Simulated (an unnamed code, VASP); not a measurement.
## BaTe in VASP and in the unnamed code

File INCAR:

```
SYSTEM = BaTe
ALGO = Normal ; EDIFF = 1E-6
EDIFFG = -0.01 ; ENCUT = 600
GGA = PE ; IBRION = 2
ISIF = 4 ; ISMEAR = 0
LASPH = .TRUE. ; LCHARG = .FALSE.
LREAL = .FALSE. ; LWAVE = .FALSE.
NELM = 60 ; NSW = 50
PREC = Accurate ; SIGMA = 0.02
```

The input KPOINTS:

```
k-points
0
G
  9 9 6
  0 0 0
```

The input POSCAR:

```
BaTe
1.0
    4.5802048056      0.0000000000      0.0000000000
   -2.2901024028      3.9665737162      0.0000000000
    0.0000000000      0.0000000000      4.2733861410
Ba Te
1 1
Direct
    0.3333333333      0.6666666667      0.5000000000
    0.0000000000      0.0000000000      0.0000000000
```

Input for the unnamed code:

```yaml
crystal:
  lattice:
    - [4.5802048056, 0.0, 0.0]
    - [-2.2901024028, 3.9665737162, 0.0]
    - [0.0, 0.0, 4.273386141]
  atoms:
    - { symbol: Ba, position: [0.3333333333, 0.6666666667, 0.5] }
    - { symbol: Te, position: [0.0, 0.0, 0.0] }
basis:
  ecutwfc: 420
kpoints:
  mp_grid: { grid: [9, 9, 6] }
hamiltonian:
  xc: pbe
scf:
  occupations: { method: gaussian, width: 0.02 }
output:
  forces: true
  stress: true
  eigenvalues: true
relax:
  adjacent_minimum: "off"
  f_tol: 0.01
  max_steps: 30
  cell: { stress_tol: 0.1, fix: [volume] }
```

Alike in both runs: task relaxation of shape and atoms at fixed volume; functional PBE; k mesh 9 × 9 × 6; occupations gaussian, width 0.02 eV; no spin polarisation.

|  | VASP | unnamed code |
| --- | --- | --- |
| version | VASP 6.6.1 | unnamed code |
| potentials or method | VASP PAW PBE potentials, release 64 (Ba_sv, Te) | scalar-relativistic, plane waves, PAW |
| plane-wave cutoff (eV) | 600 | 420 |
| valence electrons in the cell | 16 | 26 |

```csv
,VASP,unnamed code,unnamed code less VASP
"gap on the k mesh at the Fermi level, each at its own relaxed structure (eV)",1.22,1.29,+0.066
relaxed volume (Å³/atom),38.82,38.82,0.000
relaxed cell length with the largest relative difference (Å),4.301,4.294,-0.0064
```

The two sets of potentials don't hold the same shells in valence.

Caveats: spin-orbit coupling is left out, which moves the levels of the heavy elements; an odd mesh through Γ misses points on the zone boundary, where band edges often lie.

Time and hardware:

|  | VASP | unnamed code |
| --- | --- | --- |
| wall time | not given | 24 s |
| run on | 1 core | 1 thread |
| processor | Intel Xeon 6975P-C (Granite Rapids) | Arm Neoverse V2 |
| launch command | `mpirun -np 1 vasp_std > vasp.out` | `dft run input.yaml --threads 1 --pin off --max-ram 2048MiB --backend cpu --events-out ev --progress --plain --runs-dir out` |

Each run was timed once on a host shared with other jobs, which can slow it. The unnamed code's time covers its whole relaxation, of 3 steps. The unnamed code was a development build. These times show the scale of the cost.
